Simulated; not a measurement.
All numbers below come from DFT PBE, scalar-relativistic, plane waves, PAW. Cutoff 420 eV, Γ-centred meshes of about 0.25 Å⁻¹ or finer for metals and 0.3 Å⁻¹ for insulators (2π included), Gaussian smearing. No spin polarisation.

Temperature and zero-point effects are left out.

Two relaxed structures of In₂GaAs₃:

A.

Space group Cmc2_1 (No. 36). a = 12.775 Å, b = 7.378 Å, c = 6.997 Å, α = 90.00°, β = 90.00°, γ = 90.00°
```csv
atom,site,symmetry,x,y,z
In,8b,1,0.3361,0.1690,0.5006
Ga,4a,m..,0.5000,0.6608,0.4990
As,4a,m..,0.5000,0.6497,0.8584
As,8b,1,0.3418,0.1758,0.8832
```

B.

Space group P6_3mc (No. 186). a = 4.261 Å, b = 4.261 Å, c = 21.094 Å, α = 90.00°, β = 90.00°, γ = 120.00°
| atom | site | symmetry | x | y | z |
| --- | --- | --- | --- | --- | --- |
| In | 2b | 3m. | 0.6667 | 0.3333 | 0.1643 |
| In | 2b | 3m. | 0.3333 | 0.6667 | 0.3365 |
| Ga | 2b | 3m. | 0.6667 | 0.3333 | 0.5003 |
| As | 2b | 3m. | 0.6667 | 0.3333 | 0.6189 |
| As | 2b | 3m. | 0.6667 | 0.3333 | 0.2910 |
| As | 2b | 3m. | 0.3333 | 0.6667 | 0.4640 |

**Question.** Which placement of the atoms is lower in energy, and by how much?

**Answer.** A is lower, by 21 meV/atom. The two share one framework of sites and differ in which element sits where. A has In and Ga ordered on wurtzite sites, space group Cmc2_1 (No. 36), 27.5 Å³/atom and no gap on its mesh; B has In and Ga ordered on wurtzite sites, space group P6_3mc (No. 186), 27.6 Å³/atom and no gap. Counting As atoms around Ga and In (those within 1.25 times the shortest such distance or 1.15 times the sum of covalent radii), A and B both have In 4, Ga 4. Both come from trial cells of a structure search.

The zero gap of Cmc2_1, P6_3mc may come from the functional, which often closes small gaps. Cells relaxed within their symmetry can be saddle points.

Of two of the runs behind this (PBE cell relaxation; inputs of 12 atoms), the shorter took 9.8 min of wall time and the longer 13 min, on one thread of Intel Xeon at 2.7 GHz. Launch command: `dft run input.yaml --threads 1 --pin off --max-ram 2560MiB --backend cpu --events-out ev --progress --plain --runs-dir out`. The hosts were shared, so the times are rough. The program was a development build.
